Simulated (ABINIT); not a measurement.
Crystal: TiTe.

```
Ti Te
1.0
     3.63109    0.00000    0.00000
     0.00000    3.63109    0.00000
     0.00000    0.00000    3.63109
Ti Te
1 1
Direct
  0.00000 0.00000 0.00000
  0.50000 0.50000 0.50000
```

The cell comes from a database or a generator and needn't be the stable form of this composition.

Alike in all runs: program ABINIT 10.8.3 (patched build); functional LDA; potentials or basis JTH PAW LDA v2.0; cutoff 408 eV; k mesh 5 × 5 × 5; occupations gaussian, width 0.05 eV; hubbard terms Ti d U = 6 eV.

The same cell was started in several ways:

```csv
start,free energy over the lowest (meV/atom),net moment (μB),site or absolute moments (μB),gap
no spin polarisation,0.0,-,-,none (metal or under the smearing width)
collinear spin of up to 2 μB; fixed moment 1,183.1,1.00,Ti +1.08; Te -0.18,-
"collinear spin, ferromagnetic start of up to 2 μB; fixed moment 0",0.0,0.00,-,-
```

All polarised runs hold their moment fixed, so the table maps the energy against it. A still lower state may exist.

Caveats: the cell is far from rest, so the order of the states can change on relaxing; the U is typed as a test and isn't derived for this compound; the total moment is fixed, so each spin has its own Fermi level (some runs); the moment is held away from its start (some runs); U without spin polarisation on a metal has little footing (some runs).

Time and hardware: 3 timed runs behind this (LDA+U single point; inputs of 2 atoms) took 3.9 to 28 s of wall time each, on one thread of Arm Neoverse V1. Launch command: `abinit run.abi > log 2>&1`. The hosts were shared with other jobs, which can slow a run.
